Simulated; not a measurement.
A plane-wave DFT run (scalar-relativistic PAW potentials unless the input names others): input and command.

```yaml
crystal:
  lattice:
    - [7.304745823, 0.0, 0.0]
    - [0.0, 7.304745823, 0.0]
    - [0.0, 0.0, 7.304745823]
  atoms:
    - { symbol: Rb, position: [0.0, 0.5, 0.25] }
    - { symbol: Rb, position: [0.0, 0.5, 0.75] }
    - { symbol: Rb, position: [0.25, 0.0, 0.5] }
    - { symbol: Rb, position: [0.75, 0.0, 0.5] }
    - { symbol: Rb, position: [0.5, 0.75, 0.0] }
    - { symbol: Rb, position: [0.5, 0.25, 0.0] }
    - { symbol: Bi, position: [0.0, 0.0, 0.0] }
    - { symbol: Bi, position: [0.5, 0.5, 0.5] }
kpoints:
  mp_grid: { grid: [6, 6, 6] }
hamiltonian:
  xc: pbe
  pseudopotentials: { kind: nc, accuracy: standard }
scf:
  occupations: { method: gaussian, width: 0.1 }
output:
  forces: true
  eigenvalues: true
  stress: true
magnetization:
  noncollinear: true
  spin_orbit: true
```

```bash
dft run input.yaml --threads 1 --pin off --max-ram 2560MiB --backend cpu --events-out ev --progress --plain --runs-dir out
```

Abridged log:
```
Error: inconsistent input (magnetization.spin_orbit, hamiltonian.pseudopotentials.kind): true requires a fully-relativistic hamiltonian.pseudopotentials.kind (nc_fr or paw_fr), or kind: all_electron without datasets and paw, which then solves Dirac's equation on LAPW. paw_fr resolves this project's PAW files (source: dft) by j as it reads them
```

Apart from outputs, empty bands and the relaxation, which only the reference makes, the input differs from a reference run on usual settings in hamiltonian.pseudopotentials: not typed → {"kind": "nc", "accuracy": "standard"}; magnetization: not typed → {"noncollinear": true, "spin_orbit": true}; basis.ecutwfc: 420 → not typed. The reference, at the same geometry, ended its own course with pressure 0.00 GPa, largest force 0.000 eV/Å, no gap on the mesh. The program refused this input.